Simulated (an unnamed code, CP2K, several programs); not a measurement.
Energy against volume for Al₃SbP₂ as one 6-atom ordering (I-4m2) on the zincblende lattice, at fixed shape and fractional coordinates, computed by several methods (PBE and r2SCAN, where shown, with plane waves in the unnamed code); the cell shown is that of r2SCAN. With free coordinates or axes held, a curve is too stiff, and on another method's shape its minimum isn't the method's own volume. Space group I-4m2 (No. 119), tetragonal; conventional cell a = 4.035 Å, c = 17.113 Å, 23.22 Å³ an atom. P is surrounded by 4 Al at 2.41 Å; Al is surrounded by 4 P at 2.41 Å; Al is surrounded by 2 P at 2.41 Å and 2 Sb at 2.60 Å; Sb is surrounded by 4 Al at 2.60 Å. The calculation is spin-unpolarised, and the structure need not be a phase that has been made. Energies count from each curve's lowest point; fits are third-order Birch-Murnaghan.

```
P Al Sb
1.0
    -2.01761    2.01761    8.55637
     2.01761   -2.01761    8.55637
     2.01761    2.01761   -8.55637
P Al Sb
2 3 1
Direct
  0.17333 0.17333 0.00000
  0.82667 0.82667 0.00000
  0.75000 0.25000 0.50000
  0.40375 0.90375 0.50000
  0.09625 0.59625 0.50000
  0.50000 0.50000 0.00000
```

r2SCAN, on the shape of its own relaxed cell:
```csv
V (Å³/atom),E (meV/atom)
21.827,22.12
22.524,5.22
23.221,0.00
23.917,4.78
24.614,18.11
```
V₀ = 23.22 Å³ an atom and B₀ = 77 GPa.

light PBE (260 eV, its own mesh), on the shape of the cell shown:
```tsv
V (Å³/atom)	E (meV/atom)
21.363	60.29
22.292	17.16
23.221	0.00
24.149	0.26
25.078	13.85
26.007	39.20
```
The points scatter about a smooth fit, as a low cutoff and a light mesh can make them, so no fit is quoted.

PBE/SZV (CP2K), on the shape of the cell shown:
```
V (Å³/atom)  E (meV/atom)
     20.434        205.23
     21.827         80.63
     23.221         17.43
     24.614          0.00
     26.007         16.73
```
V₀ = 24.56 Å³ an atom and B₀ = 70 GPa.

PBE, on the shape of its own relaxed cell:
```
V (Å³/atom)  E (meV/atom)
     22.220         20.49
     22.929          4.85
     23.638          0.00
     24.347          4.36
     25.057         16.56
```
V₀ = 23.64 Å³ an atom and B₀ = 69 GPa.

Wall times with 6 atoms in the input, where recorded: PBE single point in the unnamed code (11 runs), 2.1 to 13 s each; r2SCAN single point in the unnamed code (5 runs), 21 to 29 s each. They ran on 2 threads of Intel Xeon Platinum 8259CL (Skylake/Cascade Lake). Each time covers all that its run computed. The hosts were shared with other jobs. The unnamed code was a development build.
